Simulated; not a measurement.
Theory: DFT PBE, scalar-relativistic, plane waves, PAW. All cells share a 420 eV cutoff and Γ-centred k meshes spaced at most about 0.3 Å⁻¹ (about 0.25 or finer for metals, 2π included). Spin is collinear in cells that carry moments; the others ran without spin or lost their moments.

Temperature and zero-point effects are left out.

Question: Which of these relaxed structures of Ta₂Ti is the lowest in energy?
A.
(no moments)
```
CELL_PARAMETERS angstrom
4.92819 0.00000 0.00000
-2.46409 4.26794 0.00000
0.00000 0.00000 2.71939
ATOMIC_POSITIONS crystal
Ti 0.00000 0.00000 0.00000
Ta 0.33333 0.66667 0.00000
Ta 0.66667 0.33333 0.00000
```

B.
(no moments)
```
CELL_PARAMETERS angstrom
2.85809 0.00000 0.00000
-1.42904 2.47517 0.00000
0.00000 0.00000 8.12958
ATOMIC_POSITIONS crystal
Ti 0.00000 0.00000 0.50000
Ta 0.00000 0.00000 0.16635
Ta 0.00000 0.00000 0.83365
```

C.
(parallel moments up to 0.5 μB)
```
CELL_PARAMETERS angstrom
4.79793 0.00000 0.00000
-2.39897 4.15513 0.00000
0.00000 0.00000 2.76188
ATOMIC_POSITIONS crystal
Ta 0.33333 0.66667 0.50000
Ta 0.66667 0.33333 0.50000
Ti 0.00000 0.00000 0.00000
```

D.
(parallel moments up to 0.6 μB)
```
CELL_PARAMETERS angstrom
0.00000 3.85883 3.85883
3.85883 0.00000 3.85883
3.85883 3.85883 0.00000
ATOMIC_POSITIONS crystal
Ta 0.12500 0.12500 0.12500
Ta 0.62500 0.12500 0.12500
Ta 0.12500 0.62500 0.12500
Ta 0.12500 0.12500 0.62500
Ti 0.50000 0.50000 0.50000
Ti 0.75000 0.75000 0.75000
```

Answer: C. The next of these, D, lies 75 meV/atom higher. Forms: C P6/mmm; D cubic Laves (C15) type, Fd-3m; A P6/mmm; B P6/mmm. Counting all near atoms (those within 1.25 times the shortest distance at each site; a plus sign parts nearer from farther groups): C has Ta 5+6, Ti 2+12; D has Ta 6+6, Ti 16; A has Ta 8, Ti 8; B has Ta 8, Ti 8. All come from invented guesses. The lowest form computed isn't among them: it has Ti and Ta ordered on fcc sites, space group Immm (No. 71), 18.1 Å³/atom and lies 64 meV/atom below the best shown. Even the lowest of the cells shown lies +0.20 eV/atom against the elements.

The k mesh leaves some 4 meV/atom of noise in the energy of each metallic cell. These runs have no spin–orbit coupling, which can matter for Ta. Another magnetic order may lie lower. Cells relaxed within their symmetry can be saddle points. Some candidate types were left out of the draw beforehand, so a known form may be missing.
